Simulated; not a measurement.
Theory: DFT PBE, scalar-relativistic, plane waves, PAW. All cells share a 420 eV cutoff and Γ-centred k meshes spaced about 0.3 Å⁻¹ or finer (0.25 for metals, 2π included). No spin polarisation.

A search for Mo2W3 relaxed 17 candidates briefly (structure types from databases with the species swapped, cells proposed by chemical analogy and random cells on Wyckoff sites, of up to 10 atoms) and refined the best few, then tested the leader with random kicks and phonons.

Formation energies are uncorrected and refer to the elements' standard structures at the same level.

Question: Which structure came out lowest?

Answer: Space group P4/m (No. 83), tetragonal, a = 7.092 Å, c = 3.180 Å. Mo has 8 W at 2.75 Å, 5 Mo at 3.17–3.18 Å and 1 W at 3.17 Å; W on a site of symmetry m has 6 Mo at 2.75 Å, 2 W at 2.75 Å and 6 W at 3.16–3.18 Å; W on a site of symmetry 4/m has 8 W at 2.75 Å, 4 Mo at 3.17 Å and 2 W at 3.18 Å; around W on a second site of symmetry 4/m lie 8 Mo at 2.75 Å and 6 W at 3.17–3.18 Å. It came from a cell proposed by chemical analogy (P4/m). The next of the refined candidates, in I4/mmm (No. 139), is level with it within the noise. Its energy over the elements is 0.00 eV/atom, and it has no gap on the mesh. Its phonons show no imaginary mode on the q points computed. With its atoms moved at random it came back.

```
Mo W
1.0
     7.09161    0.00000    0.00000
     0.00000    7.09161    0.00000
     0.00000    0.00000    3.17969
Mo W
4 6
Cartesian
  2.8351 5.6710 0.0000
  4.2565 1.4206 0.0000
  5.6710 4.2565 0.0000
  1.4206 2.8351 0.0000
  4.9600 6.3823 1.5898
  0.0000 0.0000 0.0000
  6.3823 2.1316 1.5898
  0.7093 4.9600 1.5898
  3.5458 3.5458 1.5898
  2.1316 0.7093 1.5898
```

It is the lowest that this search found, not a proven ground state; larger cells weren't tried, and a mixture of other phases may lie lower. Spin–orbit coupling, which can matter for W, is left out. The runs of the search kept here took about 280 CPU minutes on Intel(R) Xeon(R) Processor @ 2.50GHz (Skylake/Cascade Lake), a shared host. Some candidate types were left out of the draw beforehand, so a known form may be missing.
